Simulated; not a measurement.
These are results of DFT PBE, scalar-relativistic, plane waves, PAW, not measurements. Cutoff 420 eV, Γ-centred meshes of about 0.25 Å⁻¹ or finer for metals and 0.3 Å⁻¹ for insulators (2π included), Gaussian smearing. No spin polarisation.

A search over trial structures of NbAl4Ga2 gave this relaxed cell.

```
CELL_PARAMETERS angstrom
-2.81786 2.81786 3.88001
2.81786 -2.81786 3.88001
2.81786 2.81786 -3.88001
ATOMIC_POSITIONS crystal
Al 0.50000 0.50000 0.50000
Al 0.00000 0.00000 0.50000
Al 0.50000 0.00000 0.00000
Al 0.00000 0.50000 0.00000
Nb 0.50000 0.50000 0.00000
Ga 0.50000 0.00000 0.50000
Ga 0.00000 0.50000 0.50000
```

Task: Is this structure dynamically stable?

Result: As far as tested, yes. The phonons on a 2×2×2 q mesh of the computed 7-atom cell show no imaginary mode. (Phonon run: 8×8×8 k mesh, Gaussian smearing of 0.10 eV.) After random moves of the atoms it relaxes back. The optical modes at Γ run from 74 to 365 cm⁻¹. Around Al lie 2 Nb at 2.78 Å, 4 Ga at 2.78 Å and 4 Al at 2.82 Å; Nb is surrounded by 8 Al at 2.78 Å and 4 Ga at 2.82 Å; Ga is surrounded by 8 Al at 2.78 Å and 2 Nb at 2.82 Å. The phonon run warned that its eigensolver hadn't fully converged.

Phonons of metals hang on the k mesh and the smearing.

Wall time of the runs, where recorded: PBE cell relaxation (7 atoms), 27 s on one thread; PBE phonon run, 8.1 min on 3 threads. They ran on Intel Xeon 6975P-C (Granite Rapids). The times give a sense of scale, and aren't a controlled comparison. The hosts were shared, and the program was a development build.
